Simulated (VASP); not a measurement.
Runs of VASP 6.6.1 on Ge49H20. The cell holds a slab with vacuum, 69 atoms: a = 11.316 Å, b = 11.316 Å, c = 23.742 Å, α = 90.00°, β = 90.00°, γ = 90.00°. The cell was built by a generator and needn't be a form met in nature.

```tsv
task	level	cell	gap on the mesh (eV)	largest force (eV/Å)
single point	RPBE	as given	0.59	0.36
relaxation of the atoms	PBE+D3(BJ)	atoms relaxed	0.56	-
single point	PBE	as given	0.56	(a)
single point	RPBE+D3(BJ)	as given	0.59	0.53
```

Alike in all rows: potentials or basis VASP PAW PBE potentials, release 64 (Ge_d, H); no spin polarisation; k mesh 1 × 1 × 1; cutoff (eV) 400; smearing gaussian 0.05 eV.

Task: Estimate the missing entries.

Result: (a) 0.27.

Caveats: the PAW data sets were made with another functional, which shifts forces and pressure a little (some runs).

A k mesh can miss the band edges, and the runs leave out spin-orbit coupling on Ge.

Run times: 4 timed runs behind this (inputs of 69 atoms) needed 3.9 to 59 min of wall time each, on 8 MPI ranks of Intel Xeon 6975P-C (Granite Rapids). The hosts were shared, so the times are rough.
